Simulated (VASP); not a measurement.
Here is a VASP 6.6.1 calculation.

File POSCAR:

```
KI
1.0
    0.0000000000      3.5327750000      3.5327750000
    3.5327750000      0.0000000000      3.5327750000
    3.5327750000      3.5327750000      0.0000000000
K I
1 1
Direct
    0.0000000000      0.0000000000      0.0000000000
    0.5000000000      0.5000000000      0.5000000000
```

Contents of INCAR.step1:

```
SYSTEM = KI
PREC = Accurate ; ENCUT = 550
ISMEAR = 0 ; SIGMA = 0.1
LREAL = .FALSE. ; LASPH = .TRUE.
NELM = 120 ; NBANDS = 15
GGA = PE ; ALGO = Normal
EDIFF = 1E-5 ; LWAVE = .TRUE.
LCHARG = .FALSE. ; GGA_COMPAT = .FALSE.
```

Contents of INCAR.step2:

```
SYSTEM = KI
PREC = Accurate ; ENCUT = 550
EDIFF = 1E-6 ; ISMEAR = 0
SIGMA = 0.1 ; LREAL = .FALSE.
LASPH = .TRUE. ; NELM = 120
ALGO = Normal ; ISIF = 2
LWAVE = .FALSE. ; LCHARG = .FALSE.
METAGGA = R2SCAN ; LMIXTAU = .TRUE.
NBANDS = 15 ; ISTART = 1
GGA_COMPAT = .FALSE.
```

The input KPOINTS:

```
Automatic mesh
0
G
  4 4 4
  0 0 0
```

Potentials or basis: VASP PAW PBE potentials, release 64 (K_sv, I).

Launch:

```bash
$ cat potpaw_PBE.64/K_sv/POTCAR potpaw_PBE.64/I/POTCAR > POTCAR
$ cp INCAR.step1 INCAR
$ mpirun -np 1 vasp_std > vasp.out
$ cp INCAR.step2 INCAR
$ mpirun -np 1 vasp_std > vasp.out
```

Question: Predict the band gap on the k mesh.

Answer: 4.61 eV.

Question: Predict the pressure.

Answer: 0.2 GPa.

Caveat: the PAW data sets were made with another functional, which shifts forces and pressure a little; spin-orbit coupling is left out, which moves the levels of the heavy elements.

**The experiment to reproduce.**

From a printed reference work, monograph, for a bulk crystal of KI: band gap 6.32 eV.

A measured gap of KI is 6.32 eV (a printed reference work, monograph); the calculated 4.61 eV misses it by -1.71 eV. Spin-orbit coupling on I is left out. The value is that of r2SCAN, without temperature or zero-point motion.

Cost: the r2SCAN single point behind this (2 atoms in its input) took 3.2 min of wall time on one MPI rank of Intel Xeon 8481C. The host was shared, so the time is rough.
